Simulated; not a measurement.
# Cs (diamond type): a single-point run

Wanted: a converged single-point run for Cs (diamond type), and a check of what comes out. The structure is shown as the input types it.

Computed with an electronic-structure code (DFT, PBE, all-electron PAW with datasets made for the crystal, scalar-relativistic, unless a step's input says otherwise).

1 further run of the same task is left out (it didn't finish).

### Step 1. The system as given

Symmetry: Fd-3m, No. 227, cubic system. The conventional cell has a = 11.430 Å, b = 11.430 Å, c = 11.430 Å, α = 90.00°, β = 90.00°, γ = 90.00°.

Coordinates:

```
CELL_PARAMETERS angstrom
0.00000 5.71484 5.71484
5.71484 0.00000 5.71484
5.71484 5.71484 0.00000
ATOMIC_POSITIONS crystal
Cs 0.87500 0.87500 0.87500
Cs 0.12500 0.12500 0.12500
```

### Step 2. The run

Contents of input.yaml:

```yaml
crystal:
  lattice:
    - [0.0, 5.7148403267, 5.7148403267]
    - [5.7148403267, 0.0, 5.7148403267]
    - [5.7148403267, 5.7148403267, 0.0]
  atoms:
    - { symbol: Cs, position: [-0.125, -0.125, -0.125] }
    - { symbol: Cs, position: [0.125, 0.125, 0.125] }
kpoints:
  mp_grid: { grid: [6, 6, 6] }
scf:
  occupations: { method: fixed }
  max_iter: 50
hamiltonian:
  xc: pbe
  pseudopotentials: { kind: all_electron, datasets: crystal }
output:
  forces: true
  stress: true
  eigenvalues: true
```

On the command line:

```bash
dft run input.yaml --threads 1 --pin off --max-ram 2048MiB --backend cpu --events-out ev --progress --plain --runs-dir out
```

**Question.** How will this run end, and is anything wrong with its input?

This run ends as converged, with warnings (band overlap at count, crystal datasets made, metallic iterate). Its log warns: «a fill by count may have filled part of one level: at k-index 12 the highest filled band, 1.362324 eV, and the lowest empty band, 1.362324 eV, stand 0.000e0 eV apart ...»

Look at the input: scf.occupations.method is fixed; scf.occupations.width is missing. What could go wrong: fixed occupations where they can't hold. It still converged here, which does not make the setting sound.

The test: set scf.occupations.method to fermi_dirac and scf.occupations.width to 0.08.

Two timed runs behind this (inputs of 2 atoms) needed 4.1 s of wall time each, on one thread of Intel Xeon Platinum 8375C (Ice Lake). The hosts were shared, so the times are rough. The program was a development build.
